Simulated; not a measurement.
**Structure optimisation: nickel, dhcp**

Method: DFT, r2SCAN, plane waves (500 eV) with PAW, scalar-relativistic. (PAW data from PBE, frozen cores regenerated.)

k-point mesh 14×14×4, Fermi-Dirac smearing 0.05 eV, starting moments 0.80 ×4 μB. Cell and atoms relax.

Starting structure:

```yaml
crystal:
  lattice:
    - [2.491755966, 0.0, 0.0]
    - [-1.245877983, 2.1579239666, 0.0]
    - [0.0, 0.0, 8.138074985]
  atoms:
    - { symbol: Ni, position: [0.0, 0.0, 0.0], spin: 0.8 }
    - { symbol: Ni, position: [0.0, 0.0, 0.5], spin: 0.8 }
    - { symbol: Ni, position: [0.3333333333, 0.6666666667, 0.25], spin: 0.8 }
    - { symbol: Ni, position: [0.6666666667, 0.3333333333, 0.75], spin: 0.8 }
hamiltonian:
  xc: r2scan
  pseudopotentials:
    kind: paw
    paw:
      Ni: "pseudopotentials/Ni.paw"
basis:
  ecutwfc: 500
  fft_grid_basis: typed
kpoints:
  mp_grid: { grid: [14, 14, 4], shift: [0, 0, 0] }
magnetization:
  spin_polarized: true
scf:
  occupations: { method: fermi_dirac, width: 0.05 }
relax:
  max_steps: 60
  f_tol: 0.01
  cell: {}
```

The pressure at the start is -6.6 GPa. By how much does the volume change?

From 10.94 to 10.55 Å³ per atom, -3.6 %. The final cell has a = 2.458 Å, c = 8.063 Å (c/a = 3.280).

How much energy does the relaxation gain?

8.5 meV per atom.

Path of the relaxation (the plane waves are chosen anew near the end, which can shift the energy a little):

| step | E − E(final) (meV/atom) | V (Å³/atom) | P (GPa) | max force (eV/Å) |
| --- | --- | --- | --- | --- |
| 0 | 8.46 | 10.940 | -6.55 | 0.000 |
| 1 | 2.25 | 10.755 | -3.61 | 0.000 |
| 2 | -0.40 | 10.536 | 0.32 | 0.000 |
| 3 | -0.39 | 10.554 | -0.03 | 0.000 |
| 4 | 0.00 | 10.554 | -0.07 | 0.000 |
| 5 | -0.01 | 10.550 | 0.00 | 0.000 |
| 6 | 0.00 | 10.550 | 0.00 | 0.000 |

Which magnetic state does it end in?

ferromagnetic, net 0.76 μB per atom; moments 0.84 ×2, 0.81 ×2 μB.

Run time: the r2SCAN relaxation behind this (4 atoms in its input) took 9 min (wall time) on one thread of Intel Xeon Platinum 8259CL (Skylake/Cascade Lake). Launch command: `dft run input.yaml --threads 1 --pin off --max-ram 3584MiB --backend cpu --events-out ev --progress --plain --runs-dir out`. The host was shared, so the time is rough. The program was a development build.
